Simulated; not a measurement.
# AlV3 (Fm-3m): equation of state

An exercise on one series of results from a longer session: the logs are not shown, and one member is left open.

Method: DFT PBE, scalar-relativistic, plane waves, PAW.

Spin polarisation is switched off on purpose; where the compound carries moments, volume, stiffness and gap are then not the real material's.

## The structure to begin with

Symmetry: Fm-3m, No. 225, cubic system. Conventional cell: a = 6.055 Å, b = 6.055 Å, c = 6.055 Å, α = 90.00°, β = 90.00°, γ = 90.00°. Around V (site symmetry -43m) lie 4 V at 2.62 Å and 4 Al at 2.62 Å. V (site symmetry m-3m) has 8 V at 2.62 Å as nearest neighbours. Al (site symmetry m-3m) is surrounded by 8 V at 2.62 Å.

Structure file:

```xyz
4
Lattice="0.0000 3.0273 3.0273 3.0273 0.0000 3.0273 3.0273 3.0273 0.0000" Properties=species:S:1:pos:R:3 pbc="T T T"
V     4.5409    4.5409    4.5409
V     1.5136    1.5136    1.5136
V     0.0000    0.0000    0.0000
Al    3.0273    3.0273    3.0273
```

This cell comes from an earlier session at PBE: 13.872 Å³/atom at 0.10 GPa, on a 12×12×12 mesh.

Volume factors to run: 0.980, 1.020, 0.960, 1.040.

Set-up of the first run:

input.yaml reads:

```yaml
crystal:
  lattice:
    - [0.0, 3.0069627571, 3.0069627571]
    - [3.0069627571, 0.0, 3.0069627571]
    - [3.0069627571, 3.0069627571, 0.0]
  atoms:
    - { symbol: V, position: [0.75, 0.75, 0.75] }
    - { symbol: V, position: [0.25, 0.25, 0.25] }
    - { symbol: V, position: [0.0, 0.0, 0.0] }
    - { symbol: Al, position: [0.5, 0.5, 0.5] }
basis:
  ecutwfc: 420
  ecutrho_ratio: 4
kpoints:
  mp_grid: { grid: [12, 12, 12] }
hamiltonian:
  xc: pbe
scf:
  occupations: { method: gaussian, width: 0.05 }
output:
  forces: true
  stress: true
  eigenvalues: true
```

The run is started by

```console
dft run input.yaml --threads 1 --pin off --max-ram 2560MiB --backend cpu --events-out ev --progress --plain --runs-dir out
```

Steps of the session up to this table: Scaling the volume by 0.980; Volume × 1.020; Scaling the volume by 0.960; Scaling the volume by 1.040.

One table of the session follows, with a row left open; its other results are not shown here.

It belongs to the step «Energy and pressure against volume». 

```
volume (Å³/atom)  energy (meV/atom)  pressure (GPa)
          13.317              12.70            7.49
          13.594                  ?               ?
          13.872               0.00            0.10
          14.149               2.62           -3.07
          14.427              10.49           -5.95
```

Estimate the missing values for volume (Å³/atom) = 13.594.

Worked estimate for «energy (meV/atom)». A straight line through the neighbours (13.317, 12.70) and (13.872, 0.00) gives 12.70 + (0.00 − 12.70) × (13.594 − 13.317) / (13.872 − 13.317) = 6.36; a parabola fitted to 3 rows on both sides gives 3.37.

As computed: energy (meV/atom): 3.15; pressure (GPa): 3.61. In «energy (meV/atom)» the line misses by +3.21 and the parabola by +0.22.

Run times: 5 of the runs behind this (inputs of 4 atoms) needed 5 to 53 s of wall time each (median 5.3 s), on one thread of Arm Neoverse V1. The hosts were shared with other jobs. The program was a development build.
